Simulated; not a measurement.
Level of theory: DFT PBE, scalar-relativistic, plane waves, PAW. All cells share a 420 eV cutoff and Γ-centred k meshes spaced at most about 0.3 Å⁻¹ (about 0.25 or finer for metals, 2π included). No spin polarisation in the final relaxations.

These are static total energies at zero pressure. All come from trial cells, and lower structures may exist.

**Question.** Order these relaxed structures of In3Rh by energy, lowest first, with the energy over the lowest of them.
A.

```cif
data_structure
_symmetry_space_group_name_H-M 'P6/mmm'
_symmetry_Int_Tables_number 191
_cell_length_a 5.7641
_cell_length_b 5.7641
_cell_length_c 3.2335
_cell_angle_alpha 90.000
_cell_angle_beta 90.000
_cell_angle_gamma 120.000
_cell_volume 93.04
loop_
_atom_site_label
_atom_site_type_symbol
_atom_site_symmetry_multiplicity
_atom_site_Wyckoff_symbol
_atom_site_fract_x
_atom_site_fract_y
_atom_site_fract_z
_atom_site_occupancy
In1 In 3 g 0.50000 0.00000 0.50000 1
Rh1 Rh 1 b 0.00000 0.00000 0.50000 1
```

B.

```cif
data_structure
_symmetry_space_group_name_H-M 'Pm-3m'
_symmetry_Int_Tables_number 221
_cell_length_a 5.1761
_cell_length_b 5.1761
_cell_length_c 5.1761
_cell_angle_alpha 90.000
_cell_angle_beta 90.000
_cell_angle_gamma 90.000
_cell_volume 138.68
loop_
_atom_site_label
_atom_site_type_symbol
_atom_site_symmetry_multiplicity
_atom_site_Wyckoff_symbol
_atom_site_fract_x
_atom_site_fract_y
_atom_site_fract_z
_atom_site_occupancy
In1 In 3 d 0.50000 0.00000 0.00000 1
Rh1 Rh 1 a 0.00000 0.00000 0.00000 1
```

C.

```cif
data_structure
_symmetry_space_group_name_H-M 'P6/mmm'
_symmetry_Int_Tables_number 191
_cell_length_a 4.8992
_cell_length_b 4.8992
_cell_length_c 5.2004
_cell_angle_alpha 90.000
_cell_angle_beta 90.000
_cell_angle_gamma 120.000
_cell_volume 108.10
loop_
_atom_site_label
_atom_site_type_symbol
_atom_site_symmetry_multiplicity
_atom_site_Wyckoff_symbol
_atom_site_fract_x
_atom_site_fract_y
_atom_site_fract_z
_atom_site_occupancy
In1 In 1 b 0.00000 0.00000 0.50000 1
In2 In 2 c 0.33333 0.66667 0.00000 1
Rh1 Rh 1 a 0.00000 0.00000 0.00000 1
```

D.

```cif
data_structure
_symmetry_space_group_name_H-M 'Pm-3m'
_symmetry_Int_Tables_number 221
_cell_length_a 4.3529
_cell_length_b 4.3529
_cell_length_c 4.3529
_cell_angle_alpha 90.000
_cell_angle_beta 90.000
_cell_angle_gamma 90.000
_cell_volume 82.48
loop_
_atom_site_label
_atom_site_type_symbol
_atom_site_symmetry_multiplicity
_atom_site_Wyckoff_symbol
_atom_site_fract_x
_atom_site_fract_y
_atom_site_fract_z
_atom_site_occupancy
In1 In 3 c 0.00000 0.50000 0.50000 1
Rh1 Rh 1 a 0.00000 0.00000 0.00000 1
```

**Answer.** B (0 meV/atom), C (58 meV/atom), D (221 meV/atom), A (372 meV/atom). Forms: B ReO3 type, Pm-3m; C Li3N type, P6/mmm; D Cu3Au (L1_2) type, Pm-3m; A P6/mmm. Counting all near atoms (those within 1.25 times the shortest distance at each site; a plus sign parts nearer from farther groups; a slash parts the counts of unlike sites): B has In 2, Rh 6; C has In 2/6, Rh 8; D has In 12, Rh 12; A has In 6+2, Rh 6+2.

Cells relaxed within their symmetry can be saddle points. Some structure types and database cells were kept out of the candidates from the start, so a known form may be missing.

Cost: 4 of the runs behind this (PBE cell relaxation; inputs of 4 atoms) needed 49 s to 2.4 min of wall time each, on one thread of Arm Neoverse V1. Launch command: `dft run input.yaml --threads 1 --pin off --max-ram 2560MiB --backend cpu --events-out ev --progress --plain --runs-dir out`. The hosts were shared with other jobs. The program was a development build.
